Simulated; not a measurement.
A 10-atom cell of CaTi₂PbO₆ built on the cubic perovskite structure (relaxed group P4/mmm) at its r2SCAN geometry, run in a plane-wave code at 3 levels of theory. No spin polarisation and no zero-point or thermal motion; the cell was built from a prototype and may be hypothetical.

The r2SCAN input:
```yaml
crystal:
  lattice:
    - [3.891750553, 0.0, 0.0]
    - [0.0, 3.891750553, 0.0]
    - [0.0, 0.0, 7.7946491172]
  atoms:
    - { symbol: Pb, position: [0.0, 0.0, 0.0] }
    - { symbol: Ti, position: [0.5, 0.5, 0.2554227682] }
    - { symbol: O, position: [0.0, 0.5, 0.2611547443] }
    - { symbol: O, position: [0.5, 0.0, 0.2611547443] }
    - { symbol: O, position: [0.5, 0.5, 0.0] }
    - { symbol: Ca, position: [0.0, 0.0, 0.5] }
    - { symbol: Ti, position: [0.5, 0.5, 0.7445772318] }
    - { symbol: O, position: [0.0, 0.5, 0.7388452557] }
    - { symbol: O, position: [0.5, 0.0, 0.7388452557] }
    - { symbol: O, position: [0.5, 0.5, 0.5] }
kpoints:
  mp_grid: { grid: [6, 6, 4] }
  band_path:
    path:
      - [0.0, 0.0, 0.0]
      - [0.0, 0.5, 0.0]
      - [0.5, 0.5, 0.0]
      - [0.0, 0.0, 0.5]
      - [0.0, 0.5, 0.5]
      - [0.5, 0.5, 0.5]
    npoints: 1
hamiltonian:
  xc: r2scan
scf:
  occupations: { method: fixed }
  n_extra_bands: 6
output:
  forces: true
  stress: true
  eigenvalues: true
```

Main results, then, where recorded, the levels near the gap in eV from the Fermi energy (columns number the bands from 0), one row a point of the path (Γ, X, M, Z, R, A):
```
Crystal: 10 atoms, lattice volume = 118.056 Å³
Symmetry: 16 space group operations
Space group: P4/mmm (ITA 123)
```
```
Basis set: ecut = 500 eV, 3013 PW (Γ)
Bands: 48, of which v1, the nominal top of the filled ones, is band 42 counted from 1 (41 counted from 0)
k-points: 30 of 144
Free energy (F): -22176.686730 eV
Fermi energy:    9.716137 eV
--- Forces (eV/Å), atoms counted from 1 ---
  atom   1  Pb      0.00000      0.00000      0.00000
  atom   2  Ti      0.00000      0.00000    -0.00004
  atom   3  O       0.00000      0.00000      0.00011
  atom   4  O       0.00000      0.00000      0.00011
  atom   5  O       0.00000      0.00000      0.00000
  atom   6  Ca      0.00000      0.00000      0.00000
  atom   7  Ti      0.00000      0.00000      0.00004
  atom   8  O       0.00000      0.00000    -0.00011
  atom   9  O       0.00000      0.00000    -0.00011
  atom  10  O       0.00000      0.00000      0.00000
--- Stress (GPa, compression-positive) ---
        0.007035       0.000000       0.000000
        0.000000       0.007035       0.000000
        0.000000       0.000000       0.009472
  P = ⅓ Tr σ = 0.0078 GPa (0.078 kbar)
```
```tsv
band_39	band_40	band_41	band_42	band_43	band_44
-0.611	-0.554	-0.554	2.328	2.361	2.361
-0.722	-0.180	-0.046	2.428	4.160	4.169
-0.027	-0.027	-0.019	4.167	4.167	4.649
-0.609	-0.609	-0.540	2.329	2.424	3.223
-0.907	-0.605	-0.090	3.299	3.432	4.160
-0.482	-0.082	0.000	4.192	4.192	4.441
```

r2SCAN gives an indirect gap of 2.33 eV, from A to Γ; the least direct gap is 2.47 eV at X. The lowest empty level at Z lies only 1 meV higher, so the place of the conduction bottom isn't settled.

HSE06. Against the first input these blocks differ (the band path and keys that only write files left aside):
```yaml
kpoints:
  mp_grid: { grid: [4, 4, 2] }
hamiltonian:
  xc: hse06
```

```
Basis set: ecut = 420 eV, 2355 PW (Γ)
Bands: 48, of which v1, the nominal top of the filled ones, is band 42 counted from 1 (41 counted from 0)
k-points: 12 of 32
Exchange kernel: α = 0.2500, screened, ω = 0.2079 Å⁻¹, Wigner–Seitz truncation, v(0) = 1032.1620 eV·Å³, q-mesh 4×4×2
hybrid outer 1: dexx = +7.674e-2 eV, tail = 2.90e-4 eV
hybrid outer 2: dexx = +8.296e-6 eV, tail = 1.06e-7 eV, Δε = 4.22e-3 eV, ΔF = 7.38e-3 eV/Å
hybrid outer 3: dexx = +7.992e-9 eV, tail = 6.79e-9 eV, Δε = 1.72e-4 eV, ΔF = 2.24e-4 eV/Å
Free energy (F): -22141.499610 eV
Fermi energy:    9.164325 eV
--- Forces (eV/Å), atoms counted from 1 ---
  atom   1  Pb      0.00000      0.00000      0.00000
  atom   2  Ti      0.00000      0.00000      0.06411
  atom   3  O       0.00000      0.00000    -0.03257
  atom   4  O       0.00000      0.00000    -0.03257
  atom   5  O       0.00000      0.00000      0.00000
  atom   6  Ca      0.00000      0.00000      0.00000
  atom   7  Ti      0.00000      0.00000    -0.06411
  atom   8  O       0.00000      0.00000      0.03257
  atom   9  O       0.00000      0.00000      0.03257
  atom  10  O       0.00000      0.00000      0.00000
--- Stress (GPa, compression-positive) ---
       -1.617152       0.000000       0.000000
        0.000000      -1.617152       0.000000
        0.000000       0.000000      -1.614674
  P = ⅓ Tr σ = -1.6163 GPa (-16.163 kbar)
```
```tsv
band_39	band_40	band_41	band_42	band_43	band_44
-0.753	-0.696	-0.696	3.292	3.326	3.326
-0.867	-0.157	-0.044	3.409	5.076	5.331
-0.125	-0.125	-0.117	5.352	5.352	5.880
-0.751	-0.751	-0.545	3.295	3.402	4.268
-1.013	-0.736	0.000	4.362	4.511	5.143
-0.620	-0.181	-0.099	5.347	5.347	5.667
```

The HSE06 gap is indirect, 3.29 eV (R to Γ), below the direct gap of 3.45 eV at X. The lowest empty level at Z lies only 3 meV higher, so the place of the conduction bottom isn't settled. The mean pressure at these positions is -1.6 GPa, compression counted positive. (The program warns that its thresholds are loose for a hybrid's stress.)

PBE0. Against the first input these blocks differ (the band path and keys that only write files left aside):
```yaml
kpoints:
  mp_grid: { grid: [4, 4, 2] }
hamiltonian:
  xc: pbe0
```

```
Basis set: ecut = 420 eV, 2355 PW (Γ)
Bands: 48, of which v1, the nominal top of the filled ones, is band 42 counted from 1 (41 counted from 0)
k-points: 12 of 32
hybrid outer 1: dexx = +1.010e-1 eV, tail = 3.13e-4 eV
hybrid outer 2: dexx = +1.000e-5 eV, tail = 1.26e-7 eV, Δε = 8.15e-3 eV, ΔF = 2.47e-2 eV/Å
hybrid outer 3: dexx = +1.931e-8 eV, tail = 4.46e-9 eV, Δε = 1.65e-4 eV, ΔF = 1.59e-4 eV/Å
Free energy (F): -22139.737325 eV
Fermi energy:    8.799987 eV
--- Forces (eV/Å), atoms counted from 1 ---
  atom   1  Pb      0.00000      0.00000      0.00000
  atom   2  Ti      0.00000      0.00000      0.07056
  atom   3  O       0.00000      0.00000    -0.03542
  atom   4  O       0.00000      0.00000    -0.03542
  atom   5  O       0.00000      0.00000      0.00000
  atom   6  Ca      0.00000      0.00000      0.00000
  atom   7  Ti      0.00000      0.00000    -0.07056
  atom   8  O       0.00000      0.00000      0.03542
  atom   9  O       0.00000      0.00000      0.03542
  atom  10  O       0.00000      0.00000      0.00000
--- Stress (GPa, compression-positive) ---
       -1.697390       0.000000       0.000000
        0.000000      -1.697390       0.000000
        0.000000       0.000000      -1.707759
  P = ⅓ Tr σ = -1.7008 GPa (-17.008 kbar)
```
```tsv
band_39	band_40	band_41	band_42	band_43	band_44
-0.769	-0.712	-0.712	4.012	4.045	4.045
-0.882	-0.185	-0.043	4.131	5.780	6.082
-0.153	-0.153	-0.145	6.104	6.104	6.625
-0.766	-0.766	-0.556	4.016	4.124	5.004
-1.041	-0.770	0.000	5.100	5.251	5.849
-0.648	-0.212	-0.126	6.089	6.089	6.416
```

The PBE0 gap is indirect, 4.01 eV (R to Γ), below the direct gap of 4.17 eV at X. The lowest empty level at Z lies only 4 meV higher, so the place of the conduction bottom isn't settled. With the atoms held, the mean pressure is -1.7 GPa (compression positive). The stress of a hybrid is loosely converged here.

The hybrids run on coarser meshes, which limits their stresses and small splittings of levels.

Totals of different functionals can't be compared.

Spin-orbit coupling is left out; in compounds of Pb, Bi, Tl or Hg it can lower a gap by up to about 1 eV, split its edges or invert the bands.

Wall time of the runs with 10 atoms in the input: PBE band structure, 8.2 s; r2SCAN single point, 10 s; r2SCAN relaxation, 40 s; PBE relaxation, 56 s; PBE0 single point, 66 s; HSE06 single point, 78 s. They ran on 4 threads of Arm Neoverse V1. Launch command: `dft run input.yaml --threads 4 --pin off --max-ram 6451MiB --backend cpu --events-out ev --progress --plain --runs-dir out`. The times give a sense of scale, and aren't a controlled comparison. The hosts were shared, and the program was a development build.
